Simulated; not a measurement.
Method: DFT PBE, scalar-relativistic, plane waves, PAW. All cells share a 420 eV cutoff and Γ-centred k meshes spaced at most about 0.3 Å⁻¹ (about 0.25 or finer for metals, 2π included). Spin is collinear in cells that carry moments; the others ran without spin or lost their moments.

Each guess is relaxed in cell and atoms at zero pressure, on a coarse mesh first where it starts far from rest and then on a converged one. The steps can't lower the symmetry of the start, but it can rise. Energies are static (0 K, no zero-point motion).

Two unrelaxed guesses for Be3ZnO:

A.

```yaml
crystal:
  lattice:
    - [3.38419, 0.00000, 0.00000]
    - [-1.69210, 2.93080, 0.00000]
    - [0.00000, 0.00000, 4.22877]
  atoms:
    - { symbol: Be, position: [0.66667, 0.33333, 0.74495] }
    - { symbol: Be, position: [0.66667, 0.33333, 0.25505] }
    - { symbol: Be, position: [0.33333, 0.66667, 0.50000] }
    - { symbol: Zn, position: [0.00000, 0.00000, 0.50000] }
    - { symbol: O, position: [0.33333, 0.66667, 0.00000] }
```

B.

```yaml
crystal:
  lattice:
    - [3.52138, 0.00000, 0.00000]
    - [0.00000, 3.52138, 0.00000]
    - [0.00000, 0.00000, 3.52138]
  atoms:
    - { symbol: Be, position: [0.50000, 0.00000, 0.00000] }
    - { symbol: Be, position: [0.00000, 0.50000, 0.00000] }
    - { symbol: Be, position: [0.00000, 0.00000, 0.50000] }
    - { symbol: Zn, position: [0.00000, 0.00000, 0.00000] }
    - { symbol: O, position: [0.50000, 0.50000, 0.50000] }
```

**Question.** Do they relax into the same structure? If not, which is lower?

**Answer.** No. A ends lower, by 0.97 eV/atom. A: P-6m2 at 8.4 Å³/atom → P-6m2 at 10.3 Å³/atom; B: Pm-3m at 8.7 Å³/atom → Pm-3m (antiperovskite type) at 14.1 Å³/atom. Counting Be or Zn atoms around O (for each partner element, those within 1.25 times its shortest distance or 1.15 times the sum of covalent radii, where it is the nearest in units of that sum or under 1.3; a plus sign parts groups by distance over the sum of covalent radii; the shortest distance is added where it exceeds 1.18 times the sum of covalent radii), the end of A has O 2+6 from 2.1 Å and the end of B has O 12 from 2.9 Å. End of A. Conventional cell: a = 3.774 Å, c = 4.165 Å. Around Be on a site of symmetry 3m lie 1 Be at 1.92 Å, 1 Be at 2.25 Å, 3 Zn at 2.38 Å, 3 Be at 2.38 Å and 3 O at 2.45 Å; Zn is surrounded by 3 Be at 2.18 Å and 6 Be at 2.38 Å; around O lie 2 Be at 2.08 Å and 6 Be at 2.45 Å; 1 more site not described. End of B. Conventional cell: a = 4.135 Å. Be is surrounded by 2 Zn at 2.07 Å, 4 O at 2.92 Å and 8 Be at 2.92 Å; around Zn lie 6 Be at 2.07 Å; around O lie 12 Be at 2.92 Å (long against covalent radii, as for large ions).

Ends held by symmetry can be saddle points. Neither end is the lowest form computed: that has space group Cm (No. 8) and lies 0.84 eV/atom below the better end. Even the lowest of the cells shown lies +0.15 eV/atom against the elements. The magnetic state reached may not be the lowest. Some candidate types were left out of the draw beforehand, so a known form may be missing.
